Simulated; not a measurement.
Cu Kα1 powder pattern (kinematic, no thermal factors).
```
2θ (°)  relative intensity
 19.14                  43
 19.77                  36
 20.62                  17
 20.91                  27
 21.29                   6
 23.04                  39
 24.16                  75
 25.84                 100
 25.89                  75
 28.34                   2
 28.68                  84
 28.77                  29
 28.88                   6
 29.33                  76
 30.07                  52
 30.54                  47
 30.68                  34
 31.20                  36
 32.79                  15
 33.12                  26
 35.33                   2
 36.59                   1
 37.27                  15
 37.93                   3
 38.51                  24
 38.84                  43
 40.16                  56
 40.17                  11
 40.50                   1
 41.10                  33
 41.48                  64
 41.60                  30
 41.93                   7
 41.96                   5
 42.55                   5
 42.58                   5
 43.35                   3
 43.71                   6
 44.73                   4
 45.33                   5
 45.51                  27
 45.73                   2
 46.15                   6
 46.20                   3
 46.40                   7
 46.73                  14
 46.85                   1
 46.93                   6
 46.96                   6
 47.04                   3
 47.06                  27
 47.08                   1
 47.35                   4
 47.46                   2
 48.21                  11
 48.44                   3
 48.88                  19
 49.28                   2
 49.66                   8
 49.81                  10
 49.87                   2
 50.20                   6
 50.92                   2
 52.04                   2
 52.86                   1
 53.12                   2
 53.22                   2
 53.25                  18
 53.27                   7
 53.36                  20
 53.87                  26
 54.02                  20
 54.72                  11
 54.96                  15
 55.27                  14
 55.79                  17
 55.86                  13
 55.89                   1
 56.99                  15
 57.18                   3
 58.52                  14
 58.62                  21
 58.84                  16
 59.38                   3
 59.59                  10
 59.83                   7
 60.15                   7
 60.22                   3
 60.32                  10
 60.77                  11
 60.83                   7
 60.87                   5
 61.18                   1
 61.33                  14
 61.74                   3
 61.85                   4
 64.24                  11
 64.96                   2
 64.97                   8
 65.07                   1
 65.60                   1
 65.66                   4
 65.95                   8
 66.17                   4
 66.31                   6
 66.34                   8
 66.70                   2
 67.19                   8
 67.20                   5
 67.29                   8
 67.33                   1
 67.64                  11
 68.06                   3
 68.20                   6
 68.22                   1
 68.71                   2
 68.74                   2
 69.39                   3
 69.56                   4
 69.57                   3
 70.57                   1
 71.16                   1
 71.78                   4
 71.95                   1
 72.12                   1
 72.46                   4
 73.14                   3
 73.43                   1
 73.60                   2
 73.74                   1
 74.72                   1
 74.74                   4
 75.75                   5
 76.81                   5
 76.84                   2
 76.87                   1
 77.10                   6
 77.35                   4
 77.37                   1
 77.56                   6
 77.66                   3
 77.78                   7
 77.97                   3
 78.33                   2
 78.45                   1
 78.99                   4
 79.03                   5
 79.06                   3
 79.11                   1
 79.16                   6
 79.34                   1
 79.37                   3
 80.08                   2
 80.79                   4
 80.90                   4
 81.07                   4
 81.08                   4
 81.24                   5
 81.92                   4
 82.06                   2
 82.34                   2
 82.36                   8
 82.36                   3
 82.58                   6
 82.63                   4
 83.43                   3
 83.55                   3
 83.58                   2
 83.91                   1
 84.30                   6
 84.62                   3
 85.17                   2
 85.19                   1
 85.44                   2
 85.92                   1
 85.96                   5
 86.38                   2
 86.46                   5
 86.60                   2
 86.74                   2
 86.93                   4
 87.04                   3
 88.28                   1
 88.60                   4
 88.88                   3
 88.99                   4
 89.11                   2
 89.19                   1
 89.32                   4
 89.69                   2
 89.85                   3
 89.94                   3
```

The pattern is computed from a structure relaxed with the program, DFT PBE, scalar-relativistic, plane waves, PAW. No spin polarisation. Its elements are La, O, Y.

**Question.** Give the structure.

**Answer.** La$_{3}$YO$_{6}$.
Space group P1 (No. 1). a = 4.363 Å, b = 4.521 Å, c = 9.466 Å, α = 82.88°, β = 80.53°, γ = 88.65°
```tsv
atom	site	symmetry	x	y	z
La	1a	1	0.2386	0.8753	0.6142
La	1a	1	0.4459	0.7071	0.0865
La	1a	1	0.8434	0.1237	0.3039
Y	1a	1	0.6564	0.2827	0.7973
O	1a	1	0.5888	0.7718	0.8274
O	1a	1	0.3293	0.9497	0.3592
O	1a	1	0.5627	0.2152	0.0368
O	1a	1	0.7524	0.0944	0.5545
O	1a	1	0.1772	0.3355	0.7249
O	1a	1	0.9053	0.6446	0.1952
```

A pattern alone doesn't exclude other cells with like lines; this is the one computed.

It was reached by relaxing an invented guess, and it needn't be the stable form of this composition.

Wall-clock times with 10 atoms in the input, where recorded: PBE single point, 3.6 min; PBE cell relaxation, 5.8 min. They ran on 4 threads of Intel Xeon at 2.5 GHz (Skylake/Cascade Lake). Launch command: `dft run input.yaml --threads 4 --pin off --max-ram 8192MiB --backend cpu --events-out ev --progress --plain --runs-dir out`. The times give a sense of scale, and aren't a controlled comparison. The hosts were shared, and the program was a development build.
